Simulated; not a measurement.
**Calculated O-17 NMR of the central transition for CsMgPO4**

Cell: an entry of the Crystallography Open Database (COD), ions relaxed with PBE at fixed cell.

Space group P2_1/c (No. 14); a = 5.5034, b = 8.9550, c = 10.9927 Å, β = 119.35°.

```csv
site,Wyckoff,site symmetry,x,y,z
Cs,4e,1,0.5428,0.9969,0.7902
Mg,4e,1,0.1604,0.8182,0.4198
P,4e,1,0.8246,0.7036,0.0850
O13,4e,1,0.5287,0.7620,0.9793
O17,4e,1,0.8980,0.7579,0.2327
O21,4e,1,0.0370,0.7671,0.0436
O25,4e,1,0.8308,0.5317,0.0829
```

One atom of each set is listed.

Level of theory: DFT, r2SCAN, plane waves and PAW, scalar-relativistic, 500 eV cutoff, Γ-centred 4×3×2 k-points, Fermi–Dirac smearing 0.02 eV.

O-17 has I = 5/2 and Q = -25.58 mb (Pyykkö 2018); at 14.1 T its Larmor frequency is ν₀ = 81.4 MHz. Only the quadrupole interaction is simulated: positions count from each site's isotropic chemical shift, and J coupling is left out, as are shift anisotropy and dipolar coupling, which fast spinning averages.

Q: What does the O-17 spectrum (fast magic-angle spinning) show for each site?

A: 

```json
{"site": "O13", "first shell": "1 P at 1.56 Å, 1 Mg at 1.94 Å, angle 132°; also 1 Cs at 2.98 Å", "C_Q (MHz)": "-5.58", "η": "0.06", "P_Q (MHz)": "5.58", "δ_QIS (ppm)": "-28.2", "breadth (kHz)": "5.00"}
{"site": "O17", "first shell": "1 P at 1.55 Å, 1 Mg at 1.92 Å, angle 152°; also 2 Cs at 3.19–3.26 Å", "C_Q (MHz)": "-5.70", "η": "0.10", "P_Q (MHz)": "5.71", "δ_QIS (ppm)": "-29.6", "breadth (kHz)": "5.31"}
{"site": "O21", "first shell": "1 P at 1.55 Å, 1 Mg at 1.95 Å, angle 129°; also 1 Cs at 3.00 Å", "C_Q (MHz)": "-5.48", "η": "0.06", "P_Q (MHz)": "5.48", "δ_QIS (ppm)": "-27.2", "breadth (kHz)": "4.84"}
{"site": "O25", "first shell": "1 P at 1.54 Å, 1 Mg at 1.91 Å, angle 180°", "C_Q (MHz)": "-5.79", "η": "0.02", "P_Q (MHz)": "5.79", "δ_QIS (ppm)": "-30.3", "breadth (kHz)": "5.32"}
```

δ_QIS = −(ν_Q²/30ν₀²)[I(I+1) − 3/4](1 + η²/3) × 10⁶ ppm with ν_Q = 3|C_Q|/[2I(2I−1)]; it falls as 1/B₀² in ppm, and the breadth as 1/B₀ in kHz.

At O13, O17 and O21 V_zz points along the shorter of its two bonds, to P (within 5°) in each case. At O25 V_zz points along the line of its two bonds (within 1°).

The largest force is 0.6 eV/Å, so the atoms aren't at the calculated equilibrium and relaxing them would move these values. The database positions were far from equilibrium, so the relaxed structure may not be the compound's real one.

Timing: the run behind this (28 atoms in its input) took 84 s of wall time on one thread of Intel Xeon 6975P-C (Granite Rapids). Launch command: `dft run input.yaml --threads 1 --pin off --max-ram 3072MiB --backend cpu --events-out ev --progress --plain --runs-dir out`. The host was shared, and the program was a development build.
